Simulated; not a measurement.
The calculation used an electronic-structure code, DFT PBE, scalar-relativistic, plane waves, PAW. Settings: cutoff 420 eV, Γ-centred meshes spaced at most about 0.3 Å⁻¹, and about 0.25 Å⁻¹ or finer for metals (2π included), Gaussian smearing. Spin is collinear.

Temperature and zero-point effects are left out.

Two forms of MnH4 were relaxed alike.

1. (parallel moments up to 1.8 μB)

```xyz
5
Lattice="2.2355 -1.2917 0.0000 2.2355 1.2917 0.0000 -0.7826 0.0000 8.5783" Properties=species:S:1:pos:R:3 pbc="T T T"
Mn    0.0000    0.0000    0.0000
H     2.1975    0.0000    7.6318
H    -0.1011    0.0000    4.5244
H     3.7895    0.0000    4.0538
H     1.4908    0.0000    0.9464
```

2. (parallel moments up to 2.4 μB)

```xyz
5
Lattice="-2.0079 2.0079 2.0079 2.0079 -2.0079 2.0079 2.0079 2.0079 -2.0079" Properties=species:S:1:pos:R:3 pbc="T T T"
Mn    0.0000    0.0000    0.0000
H     1.0040    1.0040   -1.0040
H    -1.0040    1.0040    1.0040
H     1.0040    1.0040    1.0040
H     1.0040   -1.0040    1.0040
```

Question: Which would you expect to be lower, and how large is the difference?

Answer: Cell 1 is lower, by 0.34 eV/atom. Cell 1 has space group C2/m (No. 12), 9.9 Å³/atom and no gap on its mesh; cell 2 has space group Im-3m (No. 229), 6.5 Å³/atom and no gap. Counting H atoms around Mn (those within 1.25 times the shortest such distance or 1.15 times the sum of covalent radii), cell 1 has Mn 6 and cell 2 has Mn 8. Cell 1 holds H–H pairs as short as in free H₂ molecules (shortest 0.75 Å); in cell 2 the shortest H–H distance is 2.01 Å. Even the lower one lies +0.07 eV/atom against the reference forms of the elements (uncorrected), a margin that errors in the energy of the gaseous reference can exceed. In cell 1, Mn is surrounded by 6 H at 1.77 Å; around H on its first site lie 3 Mn at 1.77 Å; H on its second site is surrounded by 1 H at 0.75 Å. In cell 2, around Mn lie 8 H at 1.74 Å; H has 2 Mn at 1.74 Å and 6 H at 2.01 Å. Both come from invented guesses.

Weakly bound directions are ill-defined at this level, which has no dispersion term (C2/m), and this can change margins and order among such cells. With hydrogen, zero-point motion can shift such differences by 10 meV/atom or more. Another magnetic order may lie lower. Cells relaxed within their symmetry can be saddle points.
